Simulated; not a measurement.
# LaO (CsCl-type structure)

Level of theory: DFT, PBE, scalar-relativistic, no spin polarisation; plane waves to 420 eV with PAW datasets, Γ-centred 12×12×12 mesh, 0.05 eV Gaussian smearing; PAW files: the program's generated set soft_2.

```
La O
1.0
     3.16011    0.00000    0.00000
     0.00000    3.16011    0.00000
     0.00000    0.00000    3.16011
La O
1 1
Direct
  0.00000 0.00000 0.00000
  0.50000 0.50000 0.50000
```

The start was a prototype's sites filled with these elements, not a measured cell.

Question: Which orbitals carry the states at the Fermi level, and how many states are there?

Answer: Within 0.1 eV of it: La 5d 75 %, La 4f 16 % (shares among the projected shells; no valence p shell of La is among them). The Fermi level sits on a steep edge: the density of states is 0.8, 1.0 and 1.5 states/eV per cell at −0.1, 0 and +0.1 eV.

Density of states (tetrahedra, averaged over 0.4 eV; states/eV per cell of 2 atoms; energy in eV from the Fermi level; projections on Löwdin-orthogonalised atomic orbitals, summed over sites):

```tsv
E	total	La 4f	O 2p	La 5d	La 5p	La 6s
-6.45	0.5	0.0	0.3	0.2	0.0	0.0
-6.05	1.0	0.0	0.6	0.3	0.0	0.0
-5.65	2.0	0.0	1.4	0.4	0.1	0.1
-5.25	3.0	0.1	2.2	0.5	0.1	0.1
-4.85	2.4	0.1	1.9	0.3	0.1	0.0
-4.45	4.2	0.1	3.6	0.3	0.1	0.0
-4.05	1.7	0.1	1.5	0.1	0.0	0.0
-3.65	0.0	0.0	0.0	0.0	0.0	0.0
-3.25	0.0	0.0	0.0	0.0	0.0	0.0
-2.85	0.0	0.0	0.0	0.0	0.0	0.0
-2.45	0.0	0.0	0.0	0.0	0.0	0.0
-2.05	0.1	0.0	0.0	0.1	0.0	0.0
-1.65	0.2	0.0	0.0	0.2	0.0	0.0
-1.25	0.4	0.0	0.0	0.4	0.0	0.0
-0.85	0.6	0.1	0.0	0.5	0.0	0.0
-0.45	0.6	0.1	0.0	0.5	0.0	0.0
-0.05	1.0	0.2	0.0	0.8	0.0	0.0
0.35	1.3	0.3	0.0	0.8	0.0	0.0
0.75	2.1	1.1	0.1	0.8	0.0	0.0
1.15	7.2	5.9	0.1	0.9	0.0	0.0
1.55	9.4	8.7	0.2	0.4	0.0	0.0
1.95	12.1	11.4	0.2	0.4	0.0	0.0
2.35	5.0	4.1	0.2	0.6	0.0	0.0
2.75	2.0	1.0	0.1	0.7	0.0	0.0
3.15	1.6	0.5	0.1	0.8	0.0	0.0
3.55	1.6	0.2	0.2	1.1	0.0	0.1
3.95	3.5	0.3	0.5	2.3	0.0	0.1
```

With 17 valence electrons in the calculation's cell and no magnetic order, the bands, two electrons each, can't all be full or empty: band theory demands a metal. (Only strong correlation, outside this picture, could make a Mott insulator of it.) A formal count (La³⁺, O²⁻) leaves 1 electron a formula unit beyond the anions' closed shells. It goes into the bands above the anion p states, which fits the metal found.

Scalar-relativistic only: spin–orbit splittings of the heavy atoms' levels are missing. Spin polarisation wasn't tried.

Run time: the PBE single point behind this (2 atoms in its input) took 7.3 s (wall time) on 2 threads of Arm Neoverse V2, with a peak memory of 0.35 GiB. The command was `dft run input.yaml --threads 2 --pin off --max-ram 2662MiB --backend cpu --events-out ev --progress --plain --runs-dir out`. The host was shared, so the time is rough. The program was a development build.
